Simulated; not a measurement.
Computed with an electronic-structure code, DFT PBE, scalar-relativistic, plane waves, PAW, and for the lanthanide a 4f-in-core norm-conserving potential. Settings: cutoff 690 eV, Γ-centred meshes spaced at most about 0.3 Å⁻¹, and about 0.25 Å⁻¹ or finer for metals (2π included), Gaussian smearing. No spin polarisation in the final relaxations.

Energies over the elements count from the elements' standard structures at the same level, with no fitted energy shifts.

A relaxed structure of TmSb has 26.37 Å³/atom, −0.74 eV/atom against the elements, no gap on its mesh:

```yaml
crystal:
  lattice:
    - [3.75022, 0.00000, 0.00000]
    - [0.00000, 3.75022, 0.00000]
    - [0.00000, 0.00000, 3.75022]
  atoms:
    - { symbol: Tm, position: [0.50000, 0.50000, 0.50000] }
    - { symbol: Sb, position: [0.00000, 0.00000, 0.00000] }
```

Question: As takes the place of Sb on the same sites, and the cell is relaxed. What changes?

Answer: TmAs has a = 3.522 Å: 21.84 Å³/atom, −1.02 eV/atom against the elements, no gap on its mesh. The volume per atom changes by -17.2 % and the formation energy by -0.29 eV/atom (from unrounded values). Covalent radii: Sb 1.39 Å, As 1.19 Å; electronegativities 2.05 and 2.18. The cell follows the size of the atom. Tm has 8 As at 3.05 Å and 6 Tm at 3.52 Å; around As lie 8 Tm at 3.05 Å and 6 As at 3.52 Å.

Space group Pm-3m (No. 221). a = 3.522 Å, b = 3.522 Å, c = 3.522 Å, α = 90.00°, β = 90.00°, γ = 90.00°
```tsv
atom	site	symmetry	x	y	z
Tm	1a	m-3m	0.0000	0.0000	0.0000
As	1b	m-3m	0.5000	0.5000	0.5000
```

The two cells were relaxed from separate starts that ended on the same group and sites; neither need be the stable form of its compound. Spin–orbit coupling, which can matter for Sb, is left out. The reference form of As is held partly by dispersion forces, which this level lacks. Cells relaxed within their symmetry can be saddle points. Some structure types and database cells were kept out of the candidates from the start, so a known form may be missing.

The lanthanide is trivalent by construction, without f bands, f moments or other valences. The reference runs of the other elements, and any phases without the lanthanide, used 420 eV, which shifts energies against them by under 10 meV/atom. The lanthanide's reference is the lowest of its hcp, dhcp and fcc cells.

Cost: of two of the runs behind this (PBE cell relaxation; inputs of 2 atoms), the shorter needed 1.7 min of wall time and the longer 2.4 min, on one thread of Intel Xeon at 2.5 GHz (Skylake/Cascade Lake). Launch command: `dft run input.yaml --threads 1 --pin off --max-ram 2560MiB --backend cpu --events-out ev --progress --plain --runs-dir out`. The hosts were shared, and the program was a development build.
